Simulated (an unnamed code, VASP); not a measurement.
**Two plane-wave programs on Li2S**

INCAR

```
PREC = Accurate
ENCUT = 520
EDIFF = 1E-6
ISMEAR = 0
SIGMA = 0.1
LREAL = F
LASPH = T
NELM = 100
ALGO = Normal
ISIF = 2
LWAVE = F
LCHARG = F
GGA = PE
NBANDS = 28
```

Contents of KPOINTS:

```
Automatic mesh
0
Gamma
  3 3 2
```

Contents of POSCAR:

```
Li2S
1.0
    3.5828811600     -6.2057322100      0.0000000000
    3.5828811600      6.2057322100      0.0000000000
    0.0000000000      0.0000000000      7.8466252100
Li S
6 3
Direct
    0.7033719700      0.4945584800      0.8142728900
    0.2966280300      0.5054415200      0.8142728900
    0.7296909300      0.2703090700      0.5000000000
    0.2703090700      0.7296909300      0.5000000000
    0.5054415200      0.2966280300      0.1857271100
    0.4945584800      0.7033719700      0.1857271100
    0.0000000000      0.5000000000      0.6666666700
    0.5000000000      0.5000000000      0.0000000000
    0.5000000000      0.0000000000      0.3333333300
```

Input for the unnamed code:

```yaml
crystal:
  lattice:
    - [3.58288116, -6.20573221, 0.0]
    - [3.58288116, 6.20573221, 0.0]
    - [0.0, 0.0, 7.84662521]
  atoms:
    - { symbol: Li, position: [0.70337197, 0.49455848, 0.81427289] }
    - { symbol: Li, position: [0.29662803, 0.50544152, 0.81427289] }
    - { symbol: Li, position: [0.72969093, 0.27030907, 0.5] }
    - { symbol: Li, position: [0.27030907, 0.72969093, 0.5] }
    - { symbol: Li, position: [0.50544152, 0.29662803, 0.18572711] }
    - { symbol: Li, position: [0.49455848, 0.70337197, 0.18572711] }
    - { symbol: S, position: [0.0, 0.5, 0.66666667] }
    - { symbol: S, position: [0.5, 0.5, 0.0] }
    - { symbol: S, position: [0.5, 0.0, 0.33333333] }
basis:
  ecutwfc: 420
kpoints:
  mp_grid: { grid: [3, 3, 2] }
hamiltonian:
  xc: pbe
scf:
  occupations: { method: gaussian, width: 0.1 }
  lower_state_search: "off"
output:
  forces: true
  stress: true
  eigenvalues: true
```

Alike in both runs: task single point; functional PBE; k mesh 3 × 3 × 2; occupations gaussian, width 0.1 eV; no spin polarisation.

|  | VASP | unnamed code |
| --- | --- | --- |
| version | VASP 6.6.1 | unnamed code |
| potentials or method | VASP PAW PBE potentials, release 64 (Li_sv, S) | scalar-relativistic, plane waves, PAW |
| plane-wave cutoff (eV) | 520 | 420 |
| valence electrons in the cell | 36 | 36 |

The unnamed code gave:

- gap on the k mesh at the Fermi level (eV): 2.31
- least direct gap on the mesh (eV): 2.31
- rms of the force components (eV/Å): 0.658

Q: What did VASP give for the same quantities?

A: gap on the k mesh at the Fermi level (eV): 2.31; least direct gap on the mesh (eV): 2.31; rms of the force components (eV/Å): 0.669.

Atom by atom the forces differ by 0.014 eV/Å (rms over components).

Caveats: an odd mesh through Γ misses points on the zone boundary, where band edges often lie; forces of over 1 eV/Å show positions far from the minimum, so gaps and moduli don't describe the material at rest.

Cost of the runs:

- unnamed code: 4.6 s of wall time on 1 thread of an Arm Neoverse V2, started by `dft run input.yaml --threads 1 --pin off --max-ram 2560MiB --backend cpu --events-out ev --progress --plain --runs-dir out`.

Each run was timed once on a host shared with other jobs, which can slow it. A time includes anything else that the run computed. The unnamed code was a development build. These times show the scale of the cost.
